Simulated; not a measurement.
**Structure search for Nb2SiO3**

Theory: DFT PBE, scalar-relativistic, plane waves, PAW. All cells share a 420 eV cutoff and Γ-centred k meshes spaced at most about 0.3 Å⁻¹ (about 0.25 or finer for metals, 2π included). No spin polarisation.

Energies over the elements count from the elements' standard structures at the same level (O₂ as a molecule), with no fitted energy shifts.

Temperature and zero-point effects are left out. The comparison covers the computed candidates alone. A magnetic state wasn't ruled out in cells without spin, among them Pc, Amm2, I4/mmm.

Invented guesses were relaxed alike, and ends that match in structure were merged. ΔE counts from the first row. Coordination counts O atoms around Nb and Si (those within 1.25 times the shortest such distance or 1.15 times the sum of covalent radii, 1.27 where that leaves under three; a plus sign parts nearer from farther groups; the shortest distance is added where it exceeds 1.18 times the sum of covalent radii; a slash parts the counts of unlike sites). The ends were matched against large subsets of the Crystallography Open Database and the Materials Project, so a missing match doesn't prove that a structure is unreported.

```json
{"#": "1", "reached from": "a cell proposed by chemical analogy", "type and space group": "Pc (No. 7)", "atoms": "12", "Å³/atom": "12.6", "coordination": "Nb 4/5, Si 1", "ΔE (meV/atom)": "0", "gap on mesh (eV)": "0.00", "in databases": "no match"}
{"#": "2", "reached from": "a cell proposed by chemical analogy", "type and space group": "Amm2 (No. 38)", "atoms": "6", "Å³/atom": "14.2", "coordination": "Nb 4/5, Si 11 from 3.0 Å", "ΔE (meV/atom)": "103", "gap on mesh (eV)": "0.00", "in databases": "no match"}
{"#": "3", "reached from": "K2NaCl3 type (I4/mmm)", "type and space group": "I4/mmm (No. 139)", "atoms": "6", "Å³/atom": "10.9", "coordination": "Nb 4, Si 2+4", "ΔE (meV/atom)": "175", "gap on mesh (eV)": "0.00", "in databases": "no match"}
```

The lowest: Space group Pc (No. 7), monoclinic, a = 5.358 Å, b = 5.335 Å, c = 5.314 Å, β = 97.1°. Nb on its first site has 4 O at 2.01–2.22 Å, 2 Si at 2.65–2.71 Å, 3 Nb at 2.79–2.92 Å and 1 Si at 2.97 Å; Nb on its second site has 5 O at 2.02–2.14 Å, 1 Si at 2.79 Å and 1 Nb at 2.92 Å; around Si lie 1 O at 1.82 Å, 3 Nb at 2.65–2.79 Å, 2 Si at 2.71 Å, 1 O at 2.79 Å, 1 O at 2.90 Å, 1 Nb at 2.97 Å and 1 O at 3.07 Å; around O on its first site lie 2 Nb at 2.01–2.02 Å and 1 Nb at 2.17 Å; around O on its second site lie 1 Si at 1.82 Å and 2 Nb at 2.03–2.11 Å; 1 more site not described. Its energy over the elements is −1.67 eV/atom. A negative formation energy is needed for stability but isn't enough: competing phases decide. An observed structure of this formula, if there is one, may be missing.

```cif
data_structure
_symmetry_space_group_name_H-M 'Pc'
_symmetry_Int_Tables_number 7
_cell_length_a 5.3583
_cell_length_b 5.3346
_cell_length_c 5.3137
_cell_angle_alpha 90.000
_cell_angle_beta 97.117
_cell_angle_gamma 90.000
_cell_volume 150.72
loop_
_atom_site_label
_atom_site_type_symbol
_atom_site_symmetry_multiplicity
_atom_site_Wyckoff_symbol
_atom_site_fract_x
_atom_site_fract_y
_atom_site_fract_z
_atom_site_occupancy
Nb1 Nb 2 a 0.33493 0.08011 0.71157 1
Nb2 Nb 2 a 0.73815 0.71014 0.80656 1
Si1 Si 2 a 0.28141 0.54865 0.54836 1
O1 O 2 a 0.06404 0.90299 0.87324 1
O2 O 2 a 0.94053 0.54204 0.53566 1
O3 O 2 a 0.64094 0.99252 0.52461 1
```

The second: Space group Amm2 (No. 38), orthorhombic, a = 3.000 Å, b = 6.790 Å, c = 8.338 Å. Nb on its first site has 4 O at 2.10–2.13 Å, 2 Si at 2.56 Å and 2 Nb at 3.00 Å; Nb on its second site has 5 O at 2.03–2.08 Å, 1 Si at 2.67 Å and 2 Nb at 3.00 Å; around Si lie 3 Nb at 2.56–2.67 Å; around O on a site of symmetry mm2 lie 3 Nb at 2.08–2.13 Å; 1 more site not described. The shortest distance is 1.82 Å (Si–O) in the first and 2.03 Å (Nb–O) in the second. Cells relaxed within their symmetry can be saddle points.

```yaml
crystal:
  lattice:
    - [3.00012, 0.00000, 0.00000]
    - [0.00000, 3.39514, 4.16896]
    - [0.00000, -3.39514, 4.16896]
  atoms:
    - { symbol: Nb, position: [0.50000, 0.47248, 0.47248] }
    - { symbol: Nb, position: [0.00000, 0.04145, 0.04145] }
    - { symbol: Si, position: [0.00000, 0.72086, 0.72086] }
    - { symbol: O, position: [0.00000, 0.29118, 0.29118] }
    - { symbol: O, position: [0.50000, 0.17769, 0.79634] }
    - { symbol: O, position: [0.50000, 0.79634, 0.17769] }
```

Some candidate types were left out of the draw beforehand, so a known form may be missing.
